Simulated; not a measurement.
Ag started on a Si site in β-Si3N4, 42 atoms, charge −2 (first site at 0.232, 0.406, 0.417 in fractions of the cell)

All numbers come from an electronic-structure code (PAW, plane waves, no spin–orbit coupling) at the single k point (¼, ¼, ¼) without its symmetry partners. The atoms were relaxed with PBEsol in a fixed cell; other functionals are single points on those atoms unless said otherwise. The valence top and gap of the host come from its small cell on a dense mesh, with the band extrema sought between the mesh points, lined up by the mean potential, PBEsol gap 4.19 eV, HSE06 gap 5.76 eV, r²SCAN gap 4.98 eV. The charge correction uses an assumed dielectric constant of 8.

Cell: a = 7.625 Å, b = 7.625 Å, c = 8.731 Å, α = 90.00°, β = 90.00°, γ = 120.00°.

Nearest atoms after relaxation, from the placed atom (for vacancies from the middle of the vacant sites): N at 2.00 Å, N at 2.00 Å, N at 2.14 Å, N at 2.14 Å, Si at 2.73 Å, N at 2.87 Å, Si at 2.90 Å, Si at 3.00 Å.

Chemical potentials μ are those of reference phases of the elements at zero temperature by the same functional (the usual solids, diamond for C, grey Sn, and the molecules H2, N2, O2, F2, Cl2, Br2 and S8).

| functional | E(defect) − E(host) − Σ nμ + q·E_VBM (eV) | monopole (eV) | alignment (eV) | formation energy at E_F = VBM (eV) | moment (μB) | wall time, shared host |
| --- | --- | --- | --- | --- | --- | --- |
| PBEsol | 11.73 | 1.33 | -0.62 | 12.44 | 1.0 | 40 s on 7 threads of Neoverse-V2 (relaxation) |
| HSE06 | 13.94 | 1.33 | -0.60 | 14.67 | 1.0 | 93 s on 7 threads of Neoverse-V2 |
| r²SCAN | 12.54 | 1.33 | -0.59 | 13.28 | 1.0 | 25 s on 7 threads of Neoverse-V2 |

HSE06 one-electron levels near the gap (the ten most localised at most), from the host's valence top, not corrected for the charge's images:

```tsv
level (eV)	spin	filling	atoms sharing it	element of the atom with most weight
-0.26	up	1.00	7.7	N
-0.15	down	1.00	8.3	N
0.24	up	1.00	7.1	N
0.38	up	1.00	7.3	N
0.39	down	1.00	7.0	N
0.66	down	1.00	6.5	Ag
0.88	up	1.00	7.1	Ag
2.58	down	0.00	5.2	Ag
```

r²SCAN one-electron levels near the gap (the ten most localised at most), from the host's valence top, not corrected for the charge's images:

```tsv
level (eV)	spin	filling	atoms sharing it	element of the atom with most weight
-0.30	down	1.00	9.9	N
-0.20	up	1.00	7.9	N
-0.10	down	1.00	8.4	N
0.38	up	1.00	6.4	N
0.48	up	1.00	6.5	Ag
0.51	down	1.00	6.4	N
0.74	down	1.00	5.8	Ag
0.99	up	1.00	6.5	Ag
1.66	down	0.00	5.5	Ag
```

PBEsol tends to spread a hole over several anions where a hybrid would trap it on one, and single points on PBEsol atoms lack that distortion.

All elements are taken at their own reference at once; growth conditions shift these energies, within the limits that competing phases set.

One k point and a cell of this size can leave errors of several tenths of an eV in such numbers.

With two added electrons, silver on the silicon site keeps one unpaired spin, and all three functionals give a moment of 1.0 μB. The empty spin-down level has its largest weight on Ag but is shared with other atoms. This suggests a hole in an antibonding Ag 4d–N 2p orbital, close to formal Ag(II) with a d⁹ shell, rather than a purely ionic metal centre. HSE06 puts this level near mid-gap at 2.58 eV, while r²SCAN puts it lower in its own gap at 1.66 eV, probably because exact exchange separates filled and empty states more strongly.

The high formation energy, 14.67 eV in HSE06 at the valence top, fits the loss of strong Si–N bonds and the strain of a larger ion in a small site. Raising the Fermi level favours this charge state, yet with the elemental references used its formation energy stays positive across the gap. The empty level suggests that a further electron could be captured, but only a calculation of the −3 state would locate that transition.
